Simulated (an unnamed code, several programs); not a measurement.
CsH (h-MgO type), relaxed with PBE in the unnamed code (plane waves, PAW): it is hexagonal, P6_3/mmc (No. 194); conventional cell a = 5.347 Å, c = 6.406 Å, 39.65 Å³ an atom. Around Cs lie 5 H at 3.09–3.20 Å; around H lie 5 Cs at 3.09–3.20 Å. The cell was then scaled with its shape and fractional coordinates held, which makes it stiffer than a relaxed compression. Values at 0 K without nuclear motion; spin polarisation is off, and the phase may be a hypothetical one.

```tsv
V (Å³/atom)	E (meV/atom)
37.272	3.56
39.651	0.00
40.840	0.78
42.030	2.96
```

(1) Pass a cubic E = c₀ + c₁u + c₂u² + c₃u³, with u = V − 39.948 Å³, through these points.

(2) Where is the minimum, and what bulk modulus follows?

(3) Predict the energy and the pressure at the withheld volume, 38.461 Å³.

## Answers

(1) c₀ = 0.05, c₁ = +0.340, c₂ = 0.556, c₃ = -0.0229 (meV and Å³).

(2) dE/du = 0 at u = -0.300, so V₀ = 39.65 Å³. B = V₀ d²E/dV² = 39.65 × (2c₂ + 6c₃u) = 39.65 × 1.152 = 46 meV/Å³, and 1 meV/Å³ is 0.16022 GPa: 7 GPa. A third-order Birch-Murnaghan fit to all five points gives 39.65 Å³ and 7 GPa.

(3) With u = -1.487: E ≈ 0.85 meV and P = −dE/dV ≈ +0.23 GPa. The run gives 0.85 meV and, from its stress, +0.23 GPa.

Timing: 5 of the runs behind this (PBE single point; inputs of 4 atoms) needed 1.2 to 1.4 s of wall time each (median 1.3 s), on 2 threads of Intel Xeon Platinum 8488C (Sapphire Rapids). The hosts were shared, so the times are rough. The unnamed code was a development build.
